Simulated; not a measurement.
## 6 guesses for GeSb2O and where they end

Level of theory: DFT PBE, scalar-relativistic, plane waves, PAW. All cells share a 420 eV cutoff and Γ-centred k meshes spaced at most about 0.3 Å⁻¹ (about 0.25 or finer for metals, 2π included). No spin polarisation in the final relaxations.

Each guess was relaxed in cell and atoms at zero pressure, within the symmetry of its start. Temperature and zero-point effects are left out. Coordination counts Ge or Sb atoms around O (for each partner element, those within 1.25 times its shortest distance or 1.15 times the sum of covalent radii, where it is the nearest in units of that sum or under 1.3; the shortest distance is added where it is long for a bond).

```tsv
guess	made from	start group	V start (Å³/atom)	end group	V end (Å³/atom)	coordination at the end	gap on mesh (eV)	E over the lowest end (meV/atom)
1	Zn2AgAu type	P4/mmm	20.8	P4/mmm	19.3	O 8 from 2.8 Å	0	344
2	random cell	P6/mmm	21.2	P6/mmm	22.3	O 2	0	125
3	SrFeO2 type	P4/mmm	20.2	P4/mmm	21.2	O 8 from 3.1 Å	0	619
4	LuFeC2 type	Amm2	17.9	Amm2	22.3	O 2	0	0
5	random cell	P6/mmm	26.9	P6/mmm	23.1	O 2	0	338
6	random cell	Cmmm	21.1	?	?	?	?	?
```

Guess 6 as it starts:

```cif
data_structure
_symmetry_space_group_name_H-M 'Cmmm'
_symmetry_Int_Tables_number 65
_cell_length_a 5.7728
_cell_length_b 6.3217
_cell_length_c 4.6337
_cell_angle_alpha 90.000
_cell_angle_beta 90.000
_cell_angle_gamma 90.000
_cell_volume 169.10
loop_
_atom_site_label
_atom_site_type_symbol
_atom_site_symmetry_multiplicity
_atom_site_Wyckoff_symbol
_atom_site_fract_x
_atom_site_fract_y
_atom_site_fract_z
_atom_site_occupancy
Ge1 Ge 2 b 0.50000 0.00000 0.00000 1
Sb1 Sb 4 j 0.50000 0.25082 0.50000 1
O1 O 2 d 0.00000 0.00000 0.50000 1
```

Task: Predict the end of this guess and its energy over the lowest end.

Result: It ends in space group Cmmm (No. 65), with a = 6.317 Å, b = 7.675 Å, c = 4.419 Å, 26.8 Å³/atom and no gap; its coordination is O 2. It lies 208 meV/atom over the lowest end, above guess 2 and below guess 5. Counting Ge or Sb atoms around O, this end and the lowest (guess 4) both have O 2.

```xyz
4
Lattice="3.1583 -3.8375 0.0000 3.1583 3.8375 0.0000 0.0000 0.0000 4.4189" Properties=species:S:1:pos:R:3 pbc="T T T"
Ge    3.1583    0.0000    0.0000
Sb    3.1583    1.8302    2.2095
Sb    3.1583   -1.8302    2.2095
O     0.0000    0.0000    2.2095
```

The zero of energy is the elements' standard structures at the same level (O₂ as a molecule); no fitted shifts are applied.

Task: Is the lowest end bound against the elements?

Result: Yes: its formation energy is −0.20 eV/atom. It lies below the elements, which doesn't yet make it stable against other compounds or structures.

The k mesh leaves some 4 meV/atom of noise in the energy of each metallic cell. Weakly bound directions are ill-defined at this level, which has no dispersion term (P6/mmm at 23.1 Å³/atom), and this can change margins and order among such cells. Spin–orbit coupling, which can matter for Sb, is left out. Cells relaxed within their symmetry can be saddle points. A lower structure may well exist outside this small set. Some types were kept out of the candidates beforehand, so the set may lack a known form.

Time and hardware: 6 of the runs behind this (PBE cell relaxation; inputs of 4 atoms) took 1.9 to 8.5 min of wall time each (median 2.7 min), on one thread of Intel Xeon at 2.7 GHz. Launch command: `dft run input.yaml --threads 1 --pin off --max-ram 2560MiB --backend cpu --events-out ev --progress --plain --runs-dir out`. The hosts were shared, so the times are rough. The program was a development build.
